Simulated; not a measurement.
# Phonons of ZrRu (CsCl-type structure)

Computed with an electronic-structure code (plane waves, PAW, 420 eV cutoff): PBEsol, scalar-relativistic, no spin polarisation, Gaussian smearing of 0.15 eV. The datasets are the program's generated set soft_2.

```xyz
2
Lattice="3.2326 0.0000 0.0000 0.0000 3.2326 0.0000 0.0000 0.0000 3.2326" Properties=species:S:1:pos:R:3 pbc="T T T"
Zr    0.0000    0.0000    0.0000
Ru    1.6163    1.6163    1.6163
```

The start was a prototype's sites filled with these elements; the Crystallography Open Database holds the compound in this structure.

Force constants come from finite displacements in a 3×3×3 supercell (the unit cell's 12×12×12 k-mesh, folded to it); the long-range dipole term is not included. Points in reciprocal vectors of this cell: Γ = (0.000, 0.000, 0.000), X = (0.000, 0.500, 0.000), M = (0.500, 0.500, 0.000), R = (0.500, 0.500, 0.500).

Task: Is the structure dynamically stable along this path, and where does the spectrum end?

Result: Yes: no branch is imaginary beyond numerical noise. The highest frequency is 271 cm⁻¹, at X. Points that don't fit the supercell are interpolated.

Frequencies at the named points (cm⁻¹, imaginary ones negative):
```tsv
point	ω (cm⁻¹)
Γ	0 0 0 189 189 189
X	120 120 154 154 186 271
M	137 154 165 165 228 228
R	189 189 189 216 216 216
```

Task: What does the harmonic approximation give for the vibrational free energy, entropy and heat capacity?

Result: Zero-point energy 32.0 meV/atom.
| T (K) | F_vib (meV/atom) | S (J/K per mole of atoms) | C_V (J/K per mole of atoms) |
| --- | --- | --- | --- |
| 100 | 29.0 | 9.0 | 15.3 |
| 200 | 12.5 | 22.2 | 21.9 |
| 300 | -15.6 | 31.4 | 23.5 |
| 400 | -51.9 | 38.3 | 24.1 |
| 500 | -94.5 | 43.7 | 24.4 |
| 600 | -142.2 | 48.2 | 24.6 |
| 700 | -194.2 | 52.0 | 24.7 |
| 800 | -249.8 | 55.3 | 24.7 |
| 900 | -308.6 | 58.2 | 24.8 |
| 1000 | -370.3 | 60.8 | 24.8 |

The highest mode, 271 cm⁻¹, is worth 390 K. At 300 K the heat capacity has reached 94 % of the classical limit 3R = 24.9 J/K per mole of atoms: a mode at k_BT already holds 92 % of its classical share, and one at 1.5 k_BT 83 %.

The crystal is a metal or nearly so; low and unstable modes depend on mesh and smearing.

Run time: 12 min on 4 threads of Arm Neoverse V2, with other jobs on the host, peak memory 5.8 GiB.
